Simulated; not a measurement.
**GeSe (wurtzite type): from bands to localised orbitals**

Aim: build maximally localised Wannier functions for GeSe (wurtzite type) from several sets of trial orbitals, and check spreads and centres, and how well the models interpolate the bands. The runs, in order: PBE, anion s p, 6×6×4; PBE, anion s p, 6×6×2; PBE, anion p, 6×6×4; PBE, all s p, disentangled, 6×6×4; r2SCAN, anion s p, 6×6×4; r2SCAN, anion p, 6×6×4; HSE06, anion s p, 6×6×4 (level, trial orbitals, Wannier mesh).

Program: an electronic-structure code. Level of theory: plane waves, PAW. These are calculated values, not measurements.

3 further runs of the same task are left out: 3 that didn't finish. Runs told in other sessions of the task aren't counted.

**1. Starting point**

It takes space group P6_3mc (No. 186, hexagonal). The conventional cell has a = 4.759 Å, b = 4.759 Å, c = 5.831 Å, α = 90.00°, β = 90.00°, γ = 120.00°. Ge (site symmetry 3m) is surrounded by 4 Se at 2.56 to 2.77 Å. Se (site symmetry 3m) has 4 Ge at 2.56 to 2.77 Å in its first shell of neighbours.

Structure file:

```xyz
4
Lattice="4.7591 0.0000 0.0000 -2.3795 4.1215 0.0000 0.0000 0.0000 5.8307" Properties=species:S:1:pos:R:3 pbc="T T T"
Ge    0.0000    2.7477   -0.1854
Ge    2.3795    1.3738    2.7299
Se    0.0000    2.7477    2.3719
Se    2.3795    1.3738    5.2872
```

The cell was relaxed beforehand with r2SCAN; those runs aren't shown.

**2. PBE, anion s p, 6×6×4**

input.yaml reads:

```yaml
crystal:
  lattice:
    - [4.7590845956, 0.0, 0.0]
    - [-2.3795422978, 4.1214881585, 0.0]
    - [0.0, 0.0, 5.8306805689]
  atoms:
    - { symbol: Ge, position: [0.3333333333, 0.6666666667, -0.0317964607] }
    - { symbol: Ge, position: [0.6666666667, 0.3333333333, 0.4682035393] }
    - { symbol: Se, position: [0.3333333333, 0.6666666667, 0.4067964607] }
    - { symbol: Se, position: [0.6666666667, 0.3333333333, 0.9067964607] }
kpoints:
  mp_grid: { grid: [6, 6, 4] }
  band_path:
    path:
      - [[0.0, 0.0, 0.0], [0.5, 4.565238779415e-17, -1.578594549419e-34], [0.3333333333333, 0.3333333333333, -3.049113607875e-34], [0.0, 0.0, 0.0], [-1.725331198435e-52, -1.302197710267e-50, 0.5], [0.5, 4.565238779415e-17, 0.5], [0.3333333333333, 0.3333333333333, 0.5], [-1.725331198435e-52, -1.302197710267e-50, 0.5]]
      - [[0.5, 4.565238779415e-17, 0.5], [0.5, 4.565238779415e-17, -1.578594549419e-34]]
      - [[0.3333333333333, 0.3333333333333, 0.5], [0.3333333333333, 0.3333333333333, -3.049113607875e-34]]
    npoints: 10
hamiltonian:
  xc: pbe
scf:
  occupations: { method: fixed }
  n_extra_bands: 6
output:
  forces: false
  stress: false
  eigenvalues: true
  wannier:
    kmesh: [6, 6, 4]
    projections: [{ species: Se, l: s, shell: 4 }, { species: Se, l: p, shell: 4 }]
    minimise: true
    write_hr: true
    conv_tol: 1.0e-08
    max_iter: 3000
  write_density: true
  write_potential: true
  elf: true
  volumetric_format: npy
```

Command:

```console
> dft run input.yaml --threads 4 --pin off --max-ram 3686MiB --backend cpu --events-out ev --progress --plain --runs-dir out
```

Log:

```text
Warning: RAYON_NUM_THREADS=4 ignored (pool sized by the plan → 4); use --threads N
scf.n_extra_bands = 6 over 30 filled bands (N_el = 60.0): the run solves 36 bands
Engine: dft, aarch64-unknown-linux-gnu
Pseudopotentials: kind: paw
Pseudopotential: Ge, paw, valence charge 14, recommended cutoff 420 eV (normal), Ge.paw
Pseudopotential: Se, paw, valence charge 16, recommended cutoff 420 eV (normal), Se.paw
Functional definition: PBE
  parameter kappa = 0.804
  parameter beta = 0.06672455060314922
  exchange = pbe_x(kappa = kappa, mu = beta*pi^2/3)
  correlation = pbe_c(beta = beta)
Crystal: 4 atoms, lattice volume = 114.366 Å³
Basis set: ecut = 420 eV, 2197 PW (Γ)
Bands: 36, of which v1, the nominal top of the filled ones, is band 30 counted from 1 (29 counted from 0)
Symmetry: 12 space group operations
Space group: P63mc (ITA 186), of the structure as read, at distance tolerance 4.9e-5 Å
k-points: 21 of 144 (time reversal used)
Non-local potential: Ge, projectors of the file, l = 0: 2, l = 1: 2, l = 2: 3, l = 3: 1
Non-local potential: Se, projectors of the file, l = 0: 2, l = 1: 2, l = 2: 3, l = 3: 1
PAW form: soft (Blöchl's): semilocal exchange-correlation on the pseudo side does not see the compensation charge
PAW one-centre angular grid: Ge, 590 points (default); XC on 64 Gauss nodes
PAW one-centre angular grid: Se, 590 points (default); XC on 64 Gauss nodes
Initial density: superposition of atomic densities (neutral atoms: chi_scale 0, normalization atom), corrected by the library's trained network
Initial wavefunctions: pseudopotential atomic-orbital guess
Functional: x = pbe(κ = 0.804, μ = 0.2195149727645171), c = pbe(β = 0.06672455060314922)
SCF iter   1: F=—  HF=-19528.615844 eV  |F-HF|=—  |Δ(HF+E_count)|=         —  Δρ=2.75e-3  dr2=1.48e-2  ethr=1.77e-3  ⟨swp⟩=4.2  Hψ=2417  notcnv=0  defer=58
preconditioner: auto → Resta (q_TF=auto, 2.450 Å⁻¹)  ε∞=4.1  [insulator: Δε(μ)=0.956 eV  Ē_g=8.837 eV  n_scr=22 (ndim 8)  ℏωp=15.5 eV  f_vac=0.161  ε∞_Penn≈4.1]
SCF iter   2: F=—  HF=-19528.611904 eV  |F-HF|=—  |Δ(HF+E_count)|=   3.94e-3  Δρ=1.13e-3  dr2=2.17e-3  ethr=2.47e-5  ⟨swp⟩=2.0  Hψ=1151  notcnv=0  defer=82
SCF iter   3: F=—  HF=-19528.612090 eV  |F-HF|=—  |Δ(HF+E_count)|=   1.86e-4  Δρ=4.33e-4  dr2=3.85e-4  ethr=3.61e-6  ⟨swp⟩=2.6  Hψ=1238  notcnv=0  defer=82
SCF iter   4: F=—  HF=-19528.612281 eV  |F-HF|=—  |Δ(HF+E_count)|=   1.91e-4  Δρ=1.70e-4  dr2=7.38e-5  ethr=6.42e-7  ⟨swp⟩=2.0  Hψ=964  notcnv=0  defer=72
SCF iter   5: F=—  HF=-19528.612371 eV  |F-HF|=—  |Δ(HF+E_count)|=   9.01e-5  Δρ=5.33e-5  dr2=6.12e-6  ethr=1.23e-7  ⟨swp⟩=2.0  Hψ=923  notcnv=0  defer=36
SCF iter   6: F=—  HF=-19528.612389 eV  |F-HF|=—  |Δ(HF+E_count)|=   1.72e-5  Δρ=1.76e-5  dr2=3.63e-7  ethr=1.02e-8  ⟨swp⟩=2.0  Hψ=1141  notcnv=0  defer=48
SCF iter   7: F=-19528.612390 eV  HF=-19528.612390 eV  |F-HF|=1.26e-7  |Δ(HF+E_count)|=   9.91e-7  Δρ=7.67e-6  dr2=5.79e-8  ethr=1.67e-10  ⟨swp⟩=8.6  Hψ=2757  notcnv=0
SCF 1 converged in 7 iterations: F = -19528.612390 eV  dr2 = 5.79e-8
NSCF: frozen V_eff on 93 k-points
NSCF: frozen V_eff on 24 k-points
the Wannier pass solved 24 of the 144 points of its mesh, and has the states at the others by symmetry: states obtained by the crystal's operations at points that were solved too leave a residual of 2.04e-13 eV (read by the count's bands and the next), within 6.67e-6 eV
SCF converged after 7 iterations
Free energy (F): -19528.612390 eV
Harris-Foulkes:  -19528.612390 eV  (|F-HF|=1.26e-7)
Internal energy: -19528.612390 eV  (E = F + TS)
E sigma→0 (E₀):  -19528.612390 eV
Fermi energy:    6.320576 eV
--- Per-component energies (eV) ---
  E_band       = -1186.482746
  E_kinetic    = 453.613660
  E_local      = -10639.924450  (includes V_loc(G=0)·N_el)
  E_nonlocal   = -364.607602
  E_hartree    = 4926.774089
  E_xc         = -358.098635
  E_vxc        = -322.886425  (∫ρ·V_xc dr)
  E_paw        = -7850.399855  (= ΣΔE_a)
  E_vpaw       = -166.214776  (= ΣTr[D̂ρ^β])
  E_aug_tail   = -0.000542  (compensation charges beyond the density's cutoff)
  E_ewald      = -5695.969055
  E_smearing   = -0.000000  (= −TS)
  E_closure    = 0.000000  (closes the sum)
  Σ components = -19528.612390   (vs F -19528.612390, Δ=0.00e0)
--- Band table (eV; the first three rows and the last of 21) ---
  k-point 0: bands = ["-41.3841", "-41.3841", "-41.3792", "-41.3792", "-41.3789", "-41.3789", "-41.3726", "-41.3726", "-41.3726", "-41.3726", "-18.4845", "-18.4845", "-18.4844", "-18.4844", "-18.4669", "-18.4603", "-18.4603", "-18.4595", "-18.4554", "-18.4554", "-7.7377", "-6.2914", "-1.4050", "0.8852", "1.8228", "2.6159", "2.6159", "4.1163", "4.1902", "4.1902", "7.2647", "7.2647", "9.2356", "9.2356", "10.6135", "11.4113"]
  k-point 1: bands = ["-41.3841", "-41.3841", "-41.3792", "-41.3792", "-41.3790", "-41.3790", "-41.3726", "-41.3726", "-41.3726", "-41.3726", "-18.4846", "-18.4846", "-18.4845", "-18.4845", "-18.4657", "-18.4605", "-18.4595", "-18.4595", "-18.4561", "-18.4561", "-7.5674", "-6.5577", "-1.2813", "0.2013", "2.6694", "2.8030", "2.8030", "3.9045", "3.9045", "4.9922", "7.4213", "7.4213", "8.7689", "8.7689", "8.8752", "11.3441"]
  k-point 2: bands = ["-41.3841", "-41.3841", "-41.3791", "-41.3791", "-41.3791", "-41.3791", "-41.3726", "-41.3726", "-41.3726", "-41.3726", "-18.4846", "-18.4846", "-18.4846", "-18.4846", "-18.4629", "-18.4629", "-18.4577", "-18.4577", "-18.4577", "-18.4577", "-7.1086", "-7.1086", "-0.7421", "-0.7421", "3.3056", "3.3056", "3.3056", "3.3056", "4.5611", "4.5611", "7.9653", "7.9653", "7.9653", "7.9653", "8.8782", "8.8782"]
  k-point 20: bands = ["-41.3841", "-41.3841", "-41.3791", "-41.3791", "-41.3791", "-41.3791", "-41.3726", "-41.3726", "-41.3726", "-41.3726", "-18.4851", "-18.4851", "-18.4835", "-18.4835", "-18.4625", "-18.4625", "-18.4580", "-18.4580", "-18.4573", "-18.4573", "-6.6781", "-6.6781", "-2.2939", "-2.2939", "2.0913", "2.0913", "4.2366", "4.2366", "6.3206", "6.3206", "7.7093", "7.7093", "8.4513", "8.4513", "10.6724", "10.6724"]
Wannier search: line search 1 of at most 3000: gauge-dependent spread (as the search counts it) 4.1655629 Å², largest recent change 1.5e0 Å² and fall left 2.3e-2 Å² against conv_tol 1.0e-8 Å², 0 stops escaped
```

Run time: 9.6 s. Hardware: 4 threads of Arm Neoverse V1, shared host; peak memory 0.51 GiB.

wannier.win, as written (k points left out):

```
! dft wannier90 interface
! projections by site (counted from 0) and shell: 2 4S, 3 4S, 2 4P, 3 4P
! states of the run's bands (counted from 1): 21-22, 25-30
! their least projectability: 0.3044
num_bands = 8
num_wann  = 8
num_iter  = 2000
conv_tol = 1e-8
conv_window = 5
guiding_centres = true
shell_list = 2 1
write_hr = true

begin unit_cell_cart
Ang
  4.75908459557183  0.0  0.0
  -2.379542297785915  4.1214881585243965  0.0
  0.0  0.0  5.8306805689
end unit_cell_cart

begin atoms_frac
Ge  0.3333333333333333  0.6666666666666666  -0.0317964607
Ge  0.6666666666666666  0.3333333333333333  0.4682035393
Se  0.3333333333333333  0.6666666666666666  0.4067964607
Se  0.6666666666666666  0.3333333333333333  0.9067964607
end atoms_frac

mp_grid = 6 6 4
```

wannier.win names the bands that the functions span: 21-22, 25-30 (counted from 1; 30 are filled).

The head of wannier.spreads.toml:

```toml
omega_i_ang2 = 26.128326715837204
omega_d_ang2 = 0.1700765701392055
omega_od_ang2 = 1.8285044698289594
omega_total_ang2 = 28.12690775580537
least_projectability = 0.3043537378991623
b_vectors_match_mmn = true
n_iter = 23
converged = true
rejected_fitted_steps = 1
```

The functions (centres in Å, on-site energies from the top of the filled bands):

| n | x | y | z | spread (Å²) | on-site (eV) | nearest atoms | distance (Å) |
| --- | --- | --- | --- | --- | --- | --- | --- |
| 1 | -0.626 | 2.386 | 2.446 | 3.433 | -5.695 | Se3 | 0.73 |
| 2 | 3.005 | 1.735 | 5.361 | 3.433 | -5.695 | Se4 | 0.73 |
| 3 | 0.000 | 2.748 | 1.423 | 3.765 | -4.293 | Se3 | 0.95 |
| 4 | 0.626 | 2.386 | 2.446 | 3.433 | -5.695 | Se3 | 0.73 |
| 5 | 0.000 | 3.470 | 2.446 | 3.433 | -5.695 | Se3 | 0.73 |
| 6 | 2.380 | 1.374 | 4.338 | 3.765 | -4.293 | Se4 | 0.95 |
| 7 | 1.754 | 1.735 | 5.361 | 3.433 | -5.695 | Se4 | 0.73 |
| 8 | 2.380 | 0.651 | 5.361 | 3.433 | -5.695 | Se4 | 0.73 |

The largest hoppings ⟨m, 0|H|n, R⟩, one of each Hermitian pair (signs follow the phases of the functions):

```csv
m,n,R,distance (Å),t (eV)
7,8,0 0 0,1.25,-3.009
2,7,0 0 0,1.25,3.009
1,5,0 0 0,1.25,-3.009
1,4,0 0 0,1.25,-3.009
4,5,0 0 0,1.25,-3.009
2,8,0 0 0,1.25,3.009
6,7,0 0 0,1.25,-2.118
1,3,0 0 0,1.25,2.118
```

Interpolated bands at the corners of the path, eV from the top of the filled bands:

```csv
point,e1,e2,e3,e4,e5,e6,e7,e8
Γ,-14.12,-12.68,-4.56,-3.77,-3.77,-2.27,-2.20,-2.20
M,-13.44,-12.90,-4.74,-4.46,-3.67,-2.60,-2.21,-0.55
K,-13.14,-13.14,-5.11,-4.19,-4.19,-3.08,-0.29,-0.29
Γ,-14.12,-12.68,-4.56,-3.77,-3.77,-2.27,-2.20,-2.20
A,-13.49,-13.49,-3.08,-3.08,-3.08,-3.08,-1.83,-1.83
L,-13.12,-13.12,-3.69,-3.69,-2.62,-2.62,-0.99,-0.99
H,-13.06,-13.06,-4.29,-4.29,-2.15,-2.15,-0.07,-0.07
A,-13.49,-13.49,-3.08,-3.08,-3.08,-3.08,-1.83,-1.83
L,-13.12,-13.12,-3.69,-3.69,-2.62,-2.62,-0.99,-0.99
M,-13.44,-12.90,-4.74,-4.46,-3.67,-2.60,-2.21,-0.55
H,-13.06,-13.06,-4.29,-4.29,-2.15,-2.15,-0.07,-0.07
K,-13.14,-13.14,-5.11,-4.19,-4.19,-3.08,-0.29,-0.29
```

Along the path each interpolated band stays within 0.00, 0.00, 0.03, 0.04, 0.04, 0.04, 0.04, 0.10 eV of the nearest computed level, from the lowest band up.

Density in a lattice plane of the grid's cell (edges 4.76 and 5.83 Å, at 0.333 of the third edge), which holds Ge and Se.

Values in e/Å³, 12 rows by 10 columns:
```
 0.13  0.10  0.10  0.11  0.27  1.00 17.68 30.62  2.57  0.41
 0.10  0.06  0.06  0.08  0.21  0.68  4.91  7.62  1.23  0.31
 0.06  0.03  0.03  0.04  0.11  0.31  0.68  0.77  0.43  0.16
 0.04  0.03  0.03  0.03  0.07  0.18  0.36  0.39  0.24  0.10
 0.07  0.06  0.06  0.06  0.11  0.30  1.10  1.49  0.46  0.15
 0.10  0.11  0.12  0.12  0.18  0.65 14.20 26.94  1.64  0.25
 0.13  0.15  0.16  0.14  0.19  0.59  8.86 16.24  1.30  0.26
 0.10  0.12  0.13  0.10  0.12  0.26  0.61  0.72  0.35  0.15
 0.05  0.07  0.07  0.06  0.06  0.09  0.16  0.18  0.12  0.06
 0.04  0.05  0.05  0.04  0.05  0.08  0.12  0.13  0.09  0.05
 0.07  0.06  0.06  0.06  0.10  0.22  0.42  0.47  0.29  0.12
 0.12  0.10  0.10  0.09  0.21  0.60  2.58  3.71  0.90  0.29
```
Columns run along the first of these edges and rows up along the second, over one cell in 10 and 12 even steps from the bottom left corner. Atoms in the plane (fractional): Ge at (0.67, 0.47), Se at (0.67, 0.91).

ELF in the same plane.

Values, 12 rows by 10 columns:
```
0.33 0.29 0.33 0.27 0.62 0.80 0.37 0.20 0.73 0.72
0.25 0.18 0.19 0.19 0.55 0.77 0.61 0.52 0.76 0.66
0.11 0.05 0.05 0.08 0.32 0.65 0.76 0.78 0.70 0.45
0.05 0.04 0.04 0.04 0.13 0.37 0.53 0.55 0.44 0.19
0.13 0.22 0.26 0.14 0.22 0.36 0.34 0.31 0.37 0.28
0.28 0.49 0.55 0.33 0.35 0.41 0.06 0.02 0.31 0.39
0.33 0.58 0.63 0.41 0.38 0.45 0.13 0.07 0.38 0.43
0.26 0.51 0.56 0.34 0.27 0.50 0.51 0.51 0.51 0.35
0.11 0.28 0.32 0.16 0.09 0.22 0.39 0.41 0.29 0.11
0.05 0.10 0.11 0.06 0.05 0.13 0.23 0.25 0.16 0.07
0.13 0.15 0.17 0.12 0.27 0.62 0.74 0.75 0.68 0.38
0.28 0.28 0.31 0.25 0.55 0.79 0.74 0.69 0.80 0.67
```
Columns run along the first of these edges and rows up along the second, over one cell in 10 and 12 even steps from the bottom left corner. Atoms in the plane (fractional): Ge at (0.67, 0.47), Se at (0.67, 0.91).

Both are smooth fields of the valence electrons: close to the nuclei they are not physical.

Maxima of ELF outside the ion cores: 0.81 in the shell around Se, 0.8 Å from Se; 0.53 in the shell around Ge, 1.0 Å from Ge.

**3. PBE, anion s p, 6×6×2**

Edit input.yaml of step 2 so:

```diff
@@ -28,3 +28,3 @@
   wannier:
-    kmesh: [6, 6, 4]
+    kmesh: [6, 6, 2]
     projections: [{ species: Se, l: s, shell: 4 }, { species: Se, l: p, shell: 4 }]
@@ -34,5 +34 @@
     max_iter: 3000
-  write_density: true
-  write_potential: true
-  elf: true
-  volumetric_format: npy
```

Command:

```console
> dft run input.yaml --threads 4 --pin off --max-ram 3686MiB --backend cpu --events-out ev --progress --plain --runs-dir out
```

Log (excerpt; [...] marks lines left out):

```text
Warning: RAYON_NUM_THREADS=4 ignored (pool sized by the plan → 4); use --threads N
scf.n_extra_bands = 6 over 30 filled bands (N_el = 60.0): the run solves 36 bands
[...]
[... 4 set-up lines as earlier in the session ...]
[...]
Crystal: 4 atoms, lattice volume = 114.366 Å³
[...]
SCF converged after 7 iterations
Free energy (F): -19528.612390 eV
[...]
E sigma→0 (E₀):  -19528.612390 eV
Fermi energy:    6.320576 eV
[...]
--- Band table (eV; the first three rows and the last of 21) ---
[...]
Wannier search: line search 1 of at most 3000: gauge-dependent spread (as the search counts it) 4.3557581 Å², largest recent change 1.1e0 Å² and fall left 2.1e-2 Å² against conv_tol 1.0e-8 Å², 0 stops escaped
```

Wall time 8.7 s (4 threads of Arm Neoverse V1, shared host); peak memory 0.49 GiB.

wannier.win names the bands that the functions span: 21-22, 25-30 (counted from 1; 30 are filled).

The head of wannier.spreads.toml:

```toml
omega_i_ang2 = 23.28209914859687
omega_d_ang2 = 0.15464043845640899
omega_od_ang2 = 2.0086665606531873
omega_total_ang2 = 25.445406147706468
least_projectability = 0.3043537378469028
b_vectors_match_mmn = true
n_iter = 25
converged = true
rejected_fitted_steps = 0
```

The functions (centres in Å, on-site energies from the top of the filled bands):

| n | x | y | z | spread (Å²) | on-site (eV) | nearest atoms | distance (Å) |
| --- | --- | --- | --- | --- | --- | --- | --- |
| 1 | 0.622 | 2.388 | 2.467 | 3.282 | -5.695 | Se3 | 0.72 |
| 2 | 1.757 | 1.733 | 5.382 | 3.282 | -5.695 | Se4 | 0.72 |
| 3 | 0.000 | 2.748 | 1.411 | 2.877 | -4.236 | Se3 | 0.96 |
| 4 | -0.622 | 2.388 | 2.467 | 3.282 | -5.695 | Se3 | 0.72 |
| 5 | 0.000 | 3.466 | 2.467 | 3.282 | -5.695 | Se3 | 0.72 |
| 6 | 2.380 | 1.374 | 4.327 | 2.877 | -4.236 | Se4 | 0.96 |
| 7 | 3.002 | 1.733 | 5.382 | 3.282 | -5.695 | Se4 | 0.72 |
| 8 | 2.380 | 0.655 | 5.382 | 3.282 | -5.695 | Se4 | 0.72 |

Along the path each interpolated band stays within 0.02, 0.03, 0.14, 0.17, 0.35, 0.17, 0.29, 0.49 eV of the nearest computed level, from the lowest band up.

[end of part 1 of 3]
